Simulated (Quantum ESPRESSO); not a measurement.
# InBSe2 (P-4m2) in Quantum ESPRESSO: notebook

One crystal, InBSe2, is run at these levels: B86bPBE, LDA; tasks: band structure, real-space fields.

All numbers are computed with Quantum ESPRESSO 7.5; they aren't measurements. Logs are shortened: lines on timing, memory, paths and dates and some standing lists are left out, and cuts for length are marked.

### 1 The structure

The structure is tetragonal, space group P-4m2 (No. 115). Conventional cell: a = 4.086 Å, b = 4.086 Å, c = 5.748 Å, α = 90.00°, β = 90.00°, γ = 90.00°. Around In (site symmetry -4m2) lie 4 Se at 2.60 Å. B (site symmetry -4m2) has 4 Se at 2.40 Å as nearest neighbours. Around Se (site symmetry 2mm) lie 2 B at 2.40 Å and 2 In at 2.60 Å.

The cell was built by a generator and needn't be a form met in nature.

### 2 Band structure, B86bPBE

The input, pw.in:

```
&CONTROL
  calculation = 'scf'
  prefix = 'pwscf'
  outdir = './tmp'
  pseudo_dir = './pseudo'
  tprnfor = .true.
  tstress = .true.
  disk_io = 'low'
/
&SYSTEM
  ibrav = 0
  nat = 4
  ntyp = 3
  ecutwfc = 45
  ecutrho = 360
  nbnd = 21
  input_dft = 'b86bpbe'
  occupations = 'smearing'
  smearing = 'mv'
  degauss = 0.00367493
/
&ELECTRONS
  conv_thr = 8d-10
  electron_maxstep = 120
  mixing_beta = 0.5
/
ATOMIC_SPECIES
In   114.8180 in_pbesol_v1.4.uspp.F.UPF
B     10.8100 b_pbesol_v1.4.uspp.F.UPF
Se    78.9710 se_pbesol_v1.uspp.F.UPF
CELL_PARAMETERS bohr
   7.7211461790    0.0000000000    0.0000000000
   0.0000000000    7.7211461790    0.0000000000
   0.0000000000    0.0000000000   10.8616633929
ATOMIC_POSITIONS bohr
In     3.8605730895    3.8605730895    5.4308316964
B      0.0000000000    0.0000000000    0.0000000000
Se     0.0000000000    3.8605730895    2.3769228616
Se     3.8605730895    0.0000000000    8.4847405312
K_POINTS automatic
7 7 5 0 0 0
```

The input, pp_density.in:

```
&INPUTPP
  prefix = 'pwscf'
  outdir = './tmp'
  filplot = 'density.dat'
  plot_num = 0
/
&PLOT
  nfile = 1
  filepp(1) = 'density.dat'
  iflag = 3
  output_format = 6
  fileout = 'density.cube'
/
```

The input, pp_potential.in:

```
&INPUTPP
  prefix = 'pwscf'
  outdir = './tmp'
  filplot = 'potential.dat'
  plot_num = 11
/
&PLOT
  nfile = 1
  filepp(1) = 'potential.dat'
  iflag = 3
  output_format = 6
  fileout = 'potential.cube'
/
```

The input, bands.in:

```
&CONTROL
  calculation = 'bands'
  prefix = 'pwscf'
  outdir = './tmp'
  pseudo_dir = './pseudo'
  disk_io = 'low'
  verbosity = 'high'
/
&SYSTEM
  ibrav = 0
  nat = 4
  ntyp = 3
  ecutwfc = 45
  ecutrho = 360
  nbnd = 21
  input_dft = 'b86bpbe'
  occupations = 'smearing'
  smearing = 'mv'
  degauss = 0.00367493
/
&ELECTRONS
  conv_thr = 1d-08
  electron_maxstep = 120
  mixing_beta = 0.5
  diago_full_acc = .true.
/
ATOMIC_SPECIES
In   114.8180 in_pbesol_v1.4.uspp.F.UPF
B     10.8100 b_pbesol_v1.4.uspp.F.UPF
Se    78.9710 se_pbesol_v1.uspp.F.UPF
CELL_PARAMETERS bohr
   7.7211461790    0.0000000000    0.0000000000
   0.0000000000    7.7211461790    0.0000000000
   0.0000000000    0.0000000000   10.8616633929
ATOMIC_POSITIONS bohr
In     3.8605730895    3.8605730895    5.4308316964
B      0.0000000000    0.0000000000    0.0000000000
Se     0.0000000000    3.8605730895    2.3769228616
Se     3.8605730895    0.0000000000    8.4847405312
K_POINTS crystal
60
 0.0000000000  0.0000000000  0.0000000000 1
 0.0000000000  0.0833333333  0.0000000000 1
 0.0000000000  0.1666666667  0.0000000000 1
 0.0000000000  0.2500000000  0.0000000000 1
 0.0000000000  0.3333333333  0.0000000000 1
 0.0000000000  0.4166666667  0.0000000000 1
 0.0000000000  0.5000000000  0.0000000000 1
 0.0833333333  0.5000000000  0.0000000000 1
 0.1666666667  0.5000000000  0.0000000000 1
 0.2500000000  0.5000000000  0.0000000000 1
 0.3333333333  0.5000000000  0.0000000000 1
 0.4166666667  0.5000000000  0.0000000000 1
 0.5000000000  0.5000000000  0.0000000000 1
 0.4444444444  0.4444444444  0.0000000000 1
 0.3888888889  0.3888888889  0.0000000000 1
 0.3333333333  0.3333333333  0.0000000000 1
 0.2777777778  0.2777777778  0.0000000000 1
 0.2222222222  0.2222222222  0.0000000000 1
 0.1666666667  0.1666666667  0.0000000000 1
 0.1111111111  0.1111111111  0.0000000000 1
 0.0555555556  0.0555555556  0.0000000000 1
 0.0000000000  0.0000000000  0.0000000000 1
 0.0000000000  0.0000000000  0.1250000000 1
 0.0000000000  0.0000000000  0.2500000000 1
 0.0000000000  0.0000000000  0.3750000000 1
 0.0000000000  0.0000000000  0.5000000000 1
 0.0000000000  0.0833333333  0.5000000000 1
 0.0000000000  0.1666666667  0.5000000000 1
 0.0000000000  0.2500000000  0.5000000000 1
 0.0000000000  0.3333333333  0.5000000000 1
 0.0000000000  0.4166666667  0.5000000000 1
 0.0000000000  0.5000000000  0.5000000000 1
 0.0714285714  0.5000000000  0.5000000000 1
 0.1428571429  0.5000000000  0.5000000000 1
 0.2142857143  0.5000000000  0.5000000000 1
 0.2857142857  0.5000000000  0.5000000000 1
 0.3571428571  0.5000000000  0.5000000000 1
 0.4285714286  0.5000000000  0.5000000000 1
 0.5000000000  0.5000000000  0.5000000000 1
 0.4500000000  0.4500000000  0.5000000000 1
 0.4000000000  0.4000000000  0.5000000000 1
 0.3500000000  0.3500000000  0.5000000000 1
 0.3000000000  0.3000000000  0.5000000000 1
 0.2500000000  0.2500000000  0.5000000000 1
 0.2000000000  0.2000000000  0.5000000000 1
 0.1500000000  0.1500000000  0.5000000000 1
 0.1000000000  0.1000000000  0.5000000000 1
 0.0500000000  0.0500000000  0.5000000000 1
 0.0000000000  0.0000000000  0.5000000000 1
 0.0000000000  0.5000000000  0.0000000000 1
 0.0000000000  0.5000000000  0.1250000000 1
 0.0000000000  0.5000000000  0.2500000000 1
 0.0000000000  0.5000000000  0.3750000000 1
 0.0000000000  0.5000000000  0.5000000000 1
 0.5000000000  0.5000000000  0.0000000000 1
 0.5000000000  0.5000000000  0.1000000000 1
 0.5000000000  0.5000000000  0.2000000000 1
 0.5000000000  0.5000000000  0.3000000000 1
 0.5000000000  0.5000000000  0.4000000000 1
 0.5000000000  0.5000000000  0.5000000000 1
```

Potentials or basis: GBRV 1.5 PBEsol.

The run is started by

```bash
OMP_NUM_THREADS=1 pw.x -in pw.in > pw.out
OMP_NUM_THREADS=1 pp.x -in pp_density.in > pp_density.out
OMP_NUM_THREADS=1 pp.x -in pp_potential.in > pp_potential.out
OMP_NUM_THREADS=1 pw.x -in bands.in > bands.out
```

pw.out:

```text
This program is part of the open-source Quantum ESPRESSO suite
     for quantum simulation of materials; please cite
         "P. Giannozzi et al., J. Phys.:Condens. Matter 21 395502 (2009);
         "P. Giannozzi et al., J. Phys.:Condens. Matter 29 465901 (2017);
         "P. Giannozzi et al., J. Chem. Phys. 152 154105 (2020);
     in publications or presentations arising from this work. More details at

     IMPORTANT: XC functional enforced from input :
     Exchange-correlation= B86BPBE
                           (   1   4  22   4   0   0   0)
     Any further DFT definition will be discarded
     Please, verify this is what you really want

     Message from routine setup:
     using ibrav=0 with symmetry is DISCOURAGED, use correct ibrav instead

     G-vector sticks info
     --------------------
     sticks:   dense  smooth     PW     G-vecs:    dense   smooth      PW
     Sum        1701     853    241                74765    26411    4169

     Using Slab Decomposition

     bravais-lattice index     =            0
     lattice parameter (alat)  =       7.7211  a.u.
     unit-cell volume          =     647.5300 (a.u.)^3
     number of atoms/cell      =            4
     number of atomic types    =            3
     number of electrons       =        28.00
     number of Kohn-Sham states=           21
     kinetic-energy cutoff     =      45.0000  Ry
     charge density cutoff     =     360.0000  Ry
     scf convergence threshold =      8.0E-10
     mixing beta               =       0.5000
     number of iterations used =            8  plain     mixing
     Exchange-correlation= B86BPBE
                           (   1   4  22   4   0   0   0)

     celldm(1)=   7.721146  celldm(2)=   0.000000  celldm(3)=   0.000000
     celldm(4)=   0.000000  celldm(5)=   0.000000  celldm(6)=   0.000000

     crystal axes: (cart. coord. in units of alat)
               a(1) = (   1.000000   0.000000   0.000000 )
               a(2) = (   0.000000   1.000000   0.000000 )
               a(3) = (   0.000000   0.000000   1.406742 )

     reciprocal axes: (cart. coord. in units 2 pi/alat)
               b(1) = (  1.000000  0.000000  0.000000 )
               b(2) = (  0.000000  1.000000  0.000000 )
               b(3) = (  0.000000  0.000000  0.710862 )

     PseudoPot. # 1 for In read from file:
     in_pbesol_v1.4.uspp.F.UPF
     Pseudo is Ultrasoft + core correction, Zval = 13.0
     Generated by new atomic code, or converted to UPF format
     Using radial grid of  889 points,  6 beta functions with:
                l(1) =   0
                l(2) =   0
                l(3) =   1
                l(4) =   1
                l(5) =   2
                l(6) =   2
     Q(r) pseudized with  6 coefficients,  rinner =    1.400   1.400   1.400
                                                       1.400   1.400

     PseudoPot. # 2 for B  read from file:
     b_pbesol_v1.4.uspp.F.UPF
     Pseudo is Ultrasoft + core correction, Zval =  3.0
     Generated by new atomic code, or converted to UPF format
     Using radial grid of  781 points,  4 beta functions with:
                l(1) =   0
                l(2) =   0
                l(3) =   1
                l(4) =   1
     Q(r) pseudized with  8 coefficients,  rinner =    1.100   1.100   1.100

     PseudoPot. # 3 for Se read from file:
     se_pbesol_v1.uspp.F.UPF
     Pseudo is Ultrasoft + core correction, Zval =  6.0
     Generated by new atomic code, or converted to UPF format
     Using radial grid of  877 points,  6 beta functions with:
                l(1) =   0
                l(2) =   0
                l(3) =   1
                l(4) =   1
                l(5) =   2
                l(6) =   2
     Q(r) pseudized with  8 coefficients,  rinner =    1.300   1.300   1.300
                                                       1.300   1.300

     atomic species   valence    mass     pseudopotential
     In               13.00   114.81800     In( 1.00)
     B                 3.00    10.81000     B ( 1.00)
     Se                6.00    78.97100     Se( 1.00)

      8 Sym. Ops. (no inversion) found

   Cartesian axes

     site n.     atom                  positions (alat units)
         1        In     tau(   1) = (   0.5000000   0.5000000   0.7033712  )
         2        B      tau(   2) = (   0.0000000   0.0000000   0.0000000  )
         3        Se     tau(   3) = (   0.0000000   0.5000000   0.3078459  )
         4        Se     tau(   4) = (   0.5000000   0.0000000   1.0988965  )

     number of k points=    30  Marzari-Vanderbilt smearing, width (Ry)=  0.0037
                       cart. coord. in units 2pi/alat
        k(    1) = (   0.0000000   0.0000000   0.0000000), wk =   0.0081633
        k(    2) = (   0.0000000   0.0000000   0.1421724), wk =   0.0163265
        k(    3) = (   0.0000000   0.0000000   0.2843449), wk =   0.0163265
        k(    4) = (   0.0000000   0.1428571   0.0000000), wk =   0.0326531
        k(    5) = (   0.0000000   0.1428571   0.1421724), wk =   0.0653061
        k(    6) = (   0.0000000   0.1428571   0.2843449), wk =   0.0653061
[... 22 lines left out ...]
        k(   29) = (   0.4285714   0.4285714   0.1421724), wk =   0.0653061
        k(   30) = (   0.4285714   0.4285714   0.2843449), wk =   0.0653061

     Dense  grid:    74765 G-vectors     FFT dimensions: (  48,  48,  72)

     Smooth grid:    26411 G-vectors     FFT dimensions: (  36,  36,  48)

     Initial potential from superposition of free atoms

     starting charge      26.4996, renormalised to      28.0000
     Starting wfcs are   21 randomized atomic wfcs

     Self-consistent Calculation

     iteration #  1     ecut=    45.00 Ry     beta= 0.50
     Davidson diagonalization with overlap
     ethr =  1.00E-02,  avg # of iterations =  3.3

     total energy              =    -227.16472729 Ry
     estimated scf accuracy    <       0.73307519 Ry

     iteration #  2     ecut=    45.00 Ry     beta= 0.50
     Davidson diagonalization with overlap
     ethr =  2.62E-03,  avg # of iterations =  2.0

     total energy              =    -227.35753836 Ry
     estimated scf accuracy    <       0.07446687 Ry

     iteration #  3     ecut=    45.00 Ry     beta= 0.50
     Davidson diagonalization with overlap
     ethr =  2.66E-04,  avg # of iterations =  2.0

     total energy              =    -227.37379522 Ry
     estimated scf accuracy    <       0.02456813 Ry

     iteration #  4     ecut=    45.00 Ry     beta= 0.50
     Davidson diagonalization with overlap
     ethr =  8.77E-05,  avg # of iterations =  2.2

     total energy              =    -227.37839068 Ry
     estimated scf accuracy    <       0.00205991 Ry

     iteration #  5     ecut=    45.00 Ry     beta= 0.50
     Davidson diagonalization with overlap
     ethr =  7.36E-06,  avg # of iterations =  3.2
[... 15 lines left out ...]
     total energy              =    -227.37868387 Ry
     estimated scf accuracy    <       0.00000036 Ry

     iteration #  8     ecut=    45.00 Ry     beta= 0.50
     Davidson diagonalization with overlap
     ethr =  1.28E-09,  avg # of iterations =  2.5

     total energy              =    -227.37868396 Ry
     estimated scf accuracy    <       0.00000002 Ry

     iteration #  9     ecut=    45.00 Ry     beta= 0.50
     Davidson diagonalization with overlap
     ethr =  7.67E-11,  avg # of iterations =  4.1

     total energy              =    -227.37868397 Ry
     estimated scf accuracy    <          9.5E-10 Ry

     iteration # 10     ecut=    45.00 Ry     beta= 0.50
     Davidson diagonalization with overlap
     ethr =  3.39E-12,  avg # of iterations =  4.8

     End of self-consistent calculation

          k = 0.0000 0.0000 0.0000 (  3299 PWs)   bands (ev):

    -8.9808  -8.6871  -8.6871  -8.6332  -8.5690  -8.2284  -6.6602  -0.8128
     2.2516   2.2516   4.2166   4.2873   4.4024   4.4024   6.8655   7.0286
     8.8291   8.8291   9.0368  12.9725  13.4239

          k = 0.0000 0.0000 0.1422 (  3295 PWs)   bands (ev):

    -9.0108  -8.6875  -8.6875  -8.6233  -8.5690  -8.0955  -6.8441  -0.4927
     2.3721   2.3721   2.8221   4.1377   4.1377   5.6086   6.8893   7.2340
     8.8622   9.2023   9.2023  12.9820  12.9821

          k = 0.0000 0.0000 0.2843 (  3323 PWs)   bands (ev):

    -9.0485  -8.6884  -8.6884  -8.6149  -8.5692  -7.7518  -7.2668   0.3432
     1.4913   2.6600   2.6600   3.6476   3.6476   6.3557   7.0505   7.7794
     8.5565   9.9427   9.9427  12.1461  12.1461

          k = 0.0000 0.1429 0.0000 (  3323 PWs)   bands (ev):

    -8.9792  -8.7607  -8.6865  -8.6215  -8.5732  -8.0666  -6.6516  -0.7601
     1.8206   2.3565   2.8579   4.0512   4.3337   5.5087   7.0827   7.6711
     8.8246   8.9353   9.4684  12.7587  13.0420

          k = 0.0000 0.1429 0.1422 (  3309 PWs)   bands (ev):

    -9.0070  -8.7479  -8.6868  -8.6170  -8.5731  -7.9503  -6.8149  -0.5149
     1.8290   2.3573   2.4683   4.1093   4.1302   5.7230   7.2168   7.6810
     9.2314   9.2353   9.3777  12.1372  12.6128
[... 129 lines left out ...]
    -9.0132  -8.9415  -8.6472  -8.6060  -8.5864  -6.8614  -6.7421  -0.8118
    -0.2823   1.6636   1.9886   2.8237   3.0659   7.4176   7.8076   9.1308
     9.9063  10.3020  10.6247  11.0513  12.9579

          k = 0.4286 0.4286 0.0000 (  3302 PWs)   bands (ev):

    -8.9878  -8.9825  -8.6220  -8.6160  -8.5842  -6.7380  -6.6380  -1.0156
    -0.4171   2.2564   2.2581   2.4901   2.5912   7.0426   7.2076   7.4050
     7.5939  11.5663  12.0794  12.2443  13.8691

          k = 0.4286 0.4286 0.1422 (  3313 PWs)   bands (ev):

    -8.9930  -8.9845  -8.6221  -8.6157  -8.5832  -6.7165  -6.6352  -0.9992
    -0.3505   1.8341   2.2183   2.3710   2.5856   7.2557   7.6469   7.7892
     8.4079  11.4213  11.5291  11.8620  13.6498

          k = 0.4286 0.4286 0.2843 (  3296 PWs)   bands (ev):

    -9.0004  -8.9883  -8.6222  -8.6152  -8.5813  -6.6716  -6.6403  -0.9740
    -0.2225   1.5438   1.8180   2.2495   2.4882   8.0440   8.5221   9.0307
     9.5888  10.3557  10.6971  11.0016  12.7829

     the Fermi energy is     7.2843 ev

!    total energy              =    -227.37868397 Ry
     estimated scf accuracy    <          1.2E-10 Ry
     smearing contrib. (-TS)   =       0.00001528 Ry
     internal energy E=F+TS    =    -227.37869925 Ry

     The total energy is F=E-TS. E is the sum of the following terms:
     one-electron contribution =     -64.19855821 Ry
     hartree contribution      =      48.56970275 Ry
     xc contribution           =    -100.28092135 Ry
     ewald contribution        =    -111.46892244 Ry

     convergence has been achieved in  10 iterations

     Forces acting on atoms (cartesian axes, Ry/au):

     atom    1 type  1   force =     0.00000000    0.00000000    0.00000000
     atom    2 type  2   force =     0.00000000    0.00000000    0.00000000
     atom    3 type  3   force =     0.00000000    0.00000000   -0.07467102
     atom    4 type  3   force =     0.00000000    0.00000000    0.07467102

     Total force =     0.105601     Total SCF correction =     0.000016

     Computing stress (Cartesian axis) and pressure

          total   stress  (Ry/bohr**3)                   (kbar)     P=       33.04
   0.00023023   0.00000000   0.00000000           33.87        0.00        0.00
   0.00000000   0.00023023   0.00000000            0.00       33.87        0.00
   0.00000000   0.00000000   0.00021331            0.00        0.00       31.38

=------------------------------------------------------------------------------=
   JOB DONE.
=------------------------------------------------------------------------------=
```

It took 2.2 min on 1 thread of AMD EPYC 7R43 (Zen 3), shared host; peak memory 0.34 GiB.

Results:

```
Free energy            : -3093.6446 eV
Pressure               : 3.3 GPa
Largest force          : 1.920 eV/Å
Band gap on the k mesh : none (metal or under the smearing width)
```

Forces on the atoms (eV/Å):
```
In   0.000  0.000  0.000
B    0.000  0.000  0.000
Se   0.000  0.000 -1.920
Se   0.000  0.000  1.920
```

Stress tensor (GPa, compression positive):
```
3.39 0.00 0.00
0.00 3.39 0.00
0.00 0.00 3.14
```

Levels at the corners of the path, in eV from the Fermi level:
| point | band 11 | band 12 | band 13 | band 14 | band 15 | band 16 | band 17 | band 18 |
| --- | --- | --- | --- | --- | --- | --- | --- | --- |
| Γ | -3.07 | -3.00 | -2.88 | -2.88 | -0.42 | -0.26 | 1.54 | 1.54 |
| X | -5.09 | -4.20 | -3.54 | -0.77 | 0.85 | 2.24 | 2.36 | 2.63 |
| M | -4.90 | -4.90 | -4.74 | -0.20 | -0.16 | -0.16 | -0.03 | 4.68 |
| Γ | -3.07 | -3.00 | -2.88 | -2.88 | -0.42 | -0.26 | 1.54 | 1.54 |
| Z | -4.55 | -3.75 | -3.75 | -0.85 | -0.23 | 0.76 | 1.12 | 2.83 |
| R | -3.74 | -3.71 | -3.47 | -1.95 | -1.08 | 1.94 | 2.05 | 2.79 |
| A | -5.31 | -5.31 | -5.29 | 1.38 | 1.80 | 2.34 | 2.34 | 2.73 |
| Z | -4.55 | -3.75 | -3.75 | -0.85 | -0.23 | 0.76 | 1.12 | 2.83 |
| X | -5.09 | -4.20 | -3.54 | -0.77 | 0.85 | 2.24 | 2.36 | 2.63 |
| R | -3.74 | -3.71 | -3.47 | -1.95 | -1.08 | 1.94 | 2.05 | 2.79 |
| M | -4.90 | -4.90 | -4.74 | -0.20 | -0.16 | -0.16 | -0.03 | 4.68 |
| A | -5.31 | -5.31 | -5.29 | 1.38 | 1.80 | 2.34 | 2.34 | 2.73 |

Caveat: the potentials were made for another functional, which shifts forces and pressure; spin-orbit coupling is left out, which moves the levels of the heavy elements.

(Continued in part 2 of 2.)
